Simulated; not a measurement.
# MgO: a layer's gap in an electric field

A free-standing slab of MgO, 2 atoms in a cell of 3.294 × 3.294 Å, 0.00 Å thick (honeycomb type), built from a prototype, its stability not tested in these runs. The program: PBE+D3(BJ), PAW, 420 eV, 12×12×1 mesh. A field x is applied in the vacuum along the normal, atoms held; the gap is the least over mesh and band path.

| x (V/Å) | gap y (eV) |
| --- | --- |
| -0.20 | 3.364 |
| 0.10 | 3.387 |
| 0.20 | 3.364 |
| 0.35 | ? |

Task: Fit y = E0 + c1 x + c2 x² to the other rows, say what c1 and c2 tell, and predict the missing gap.

Result: As many rows as coefficients, so the curve passes through them. y = 3.3947 + 0 x − 0.76667 x². The linear term is near zero, as for a layer whose two sides are alike; the quadratic term, -0.77 eV per (V/Å)², is the second-order Stark shift of the two edges, less one from the other; with three rows at these digits it is good to about 0.03. At x = 0.35 the fit asked for gives 3.301 eV. The run gave 3.289 eV, so the fit is 0.012 eV too high, 12 % of the span of the series, against an rms of 0.0000 eV on the fitted rows. The row lies outside the fitted range. The records show no cause, and too few rows are left to test a further term.

Semilocal functionals give gaps under the measured ones; changes of the gap mostly carry over better.

Cost: 4 runs of about 1.9 core-minutes in all, on Intel Xeon Processor @ 2.50GHz (Skylake/Cascade Lake) (shared hosts).